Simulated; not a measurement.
# Is this Ti3Ge4 structure a true minimum?

The structure comes from a generated guess, relaxed at this level; another structure or a mixture of phases may lie lower.

Level of theory: DFT PBE, scalar-relativistic, plane waves, PAW. Plane waves to 420 eV, a k mesh through Γ of 12×12×2 on the computed 7-atom cell and Gaussian smearing (0.10 eV); no spin polarisation.

The cell below (7 atoms, space group P-3m1 (No. 164)) is relaxed within its symmetry.

```
CELL_PARAMETERS angstrom
2.98532 0.00000 0.00000
-1.49266 2.58536 0.00000
0.00000 0.00000 15.08429
ATOMIC_POSITIONS crystal
Ti 0.00000 0.00000 0.21738
Ti 0.00000 0.00000 0.78262
Ti 0.00000 0.00000 0.50000
Ge 0.33333 0.66667 0.35911
Ge 0.66667 0.33333 0.64089
Ge 0.66667 0.33333 0.92304
Ge 0.33333 0.66667 0.07696
```

For the test it was strained at random (σ = 1.5 % a component), the atoms were moved at random (σ = 0.15 Å), and all was relaxed again on a 12×12×2 mesh (in the run’s order of axes) with 0.20 eV smearing, with no symmetry imposed.

Task: Is the structure stable against such a distortion?

Result: It returns, within 1 meV/atom of the unmoved cell on that mesh and with the same symmetry when read at 0.1 Å (C2/m at 0.01 Å, so small strains and shifts remain). No instability shows in this cell; modes of other wave vectors, which need another repeat, aren't tested.

Wall time of the runs with 7 atoms in the input, where recorded: PBE single point, 7.1 s; PBE cell relaxation (2 runs), 39 s to 4.9 min each. They ran on one thread of Intel Xeon 6975P-C (Granite Rapids). Each time covers all that its run computed. The hosts were shared, so the times are rough. The program was a development build.
